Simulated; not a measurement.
**Structure search for SbP₃**

Level of theory: DFT PBE, scalar-relativistic, plane waves, PAW. All cells share a 420 eV cutoff and Γ-centred k meshes spaced at most about 0.3 Å⁻¹ (about 0.25 or finer for metals, 2π included). No spin polarisation.

The zero of energy is the elements' standard structures at the same level; no fitted shifts are applied. The references include black phosphorus.

All energies are static (0 K, no zero-point motion). The comparison covers the computed candidates alone. No dispersion correction is applied, so the spacing and binding between layers, chains or molecules are poorly described (P31m), and this can change margins and order among such cells. These runs have no spin–orbit coupling, which can matter for Sb. Kohn–Sham gaps at this level usually fall short of measured ones. The missing spin–orbit coupling can work the other way here. The reference form of P is held partly by dispersion forces, which this level lacks.

Invented guesses were relaxed alike, and ends that match in structure were merged. ΔE counts from the first row. Coordination counts P atoms around Sb (those within 1.25 times the shortest such distance or 1.15 times the sum of covalent radii; a plus sign parts nearer from farther groups; the shortest distance is added where it is long for a bond). The ends were matched against large subsets of the Crystallography Open Database and the Materials Project, so a missing match doesn't prove that a structure is unreported.

```csv
#,reached from,type and space group,atoms,Å³/atom,coordination,ΔE (meV/atom),gap on mesh (eV),in databases
1,random cell with space group P3,P31m (No. 157),4,43.8,Sb 3,0,2.34,no match
2,"4-, 6-connected net, elements by coordination, changed on relaxing",P-6m2 (No. 187),4,27.4,Sb 6,96,0.00,no match
3,BiF3 (D0_3) type (Fm-3m),"BiF3 (D0_3), Fm-3m (No. 225)",4,17.8,Sb 8+6,457,0.00,no match
4,Cu3Au (L1_2) type (Pm-3m),"Cu3Au (L1_2), Pm-3m (No. 221)",4,18.0,Sb 12 from 2.9 Å,580,0.00,no match
5,ReO3 type (Pm-3m),"ReO3, Pm-3m (No. 221)",4,34.1,Sb 6,1355,0.00,no match
```

The lowest: Space group P31m (No. 157), trigonal, a = 5.972 Å, c = 5.672 Å. Sb is surrounded by 3 P at 2.54 Å; around P lie 2 P at 2.22 Å and 1 Sb at 2.54 Å. Its energy over the elements is +0.212 eV/atom. A positive value: parting into the elements would lower its energy. An observed structure of this formula, if there is one, may be missing.

```cif
data_structure
_symmetry_space_group_name_H-M 'P 1'
_symmetry_Int_Tables_number 1
_cell_length_a 5.9722
_cell_length_b 5.9722
_cell_length_c 5.6719
_cell_angle_alpha 90.000
_cell_angle_beta 90.000
_cell_angle_gamma 120.000
_cell_volume 175.20
loop_
_atom_site_label
_atom_site_type_symbol
_atom_site_fract_x
_atom_site_fract_y
_atom_site_fract_z
_atom_site_occupancy
Sb1 Sb 0.00000 0.00000 0.23277 1
P1 P 0.00000 0.78551 0.61919 1
P2 P 0.78551 0.00000 0.61919 1
P3 P 0.21449 0.21449 0.61919 1
```

The second: Space group P-6m2 (No. 187), hexagonal, a = 5.299 Å, c = 4.509 Å. Sb has 6 P at 2.88 Å; around P lie 2 P at 2.19 Å and 2 Sb at 2.88 Å. Counting P atoms around Sb, the first has Sb 3 and the second has Sb 6. The first and the second both hold P–P units of three or more atoms. Cells relaxed within their symmetry can be saddle points.

```cif
data_structure
_symmetry_space_group_name_H-M 'P-6m2'
_symmetry_Int_Tables_number 187
_cell_length_a 5.2992
_cell_length_b 5.2992
_cell_length_c 4.5095
_cell_angle_alpha 90.000
_cell_angle_beta 90.000
_cell_angle_gamma 120.000
_cell_volume 109.67
loop_
_atom_site_label
_atom_site_type_symbol
_atom_site_symmetry_multiplicity
_atom_site_Wyckoff_symbol
_atom_site_fract_x
_atom_site_fract_y
_atom_site_fract_z
_atom_site_occupancy
Sb1 Sb 1 a 0.00000 0.00000 0.00000 1
P1 P 3 k 0.80435 0.19565 0.50000 1
```

Some candidate types were left out of the draw beforehand, so a known form may be missing.
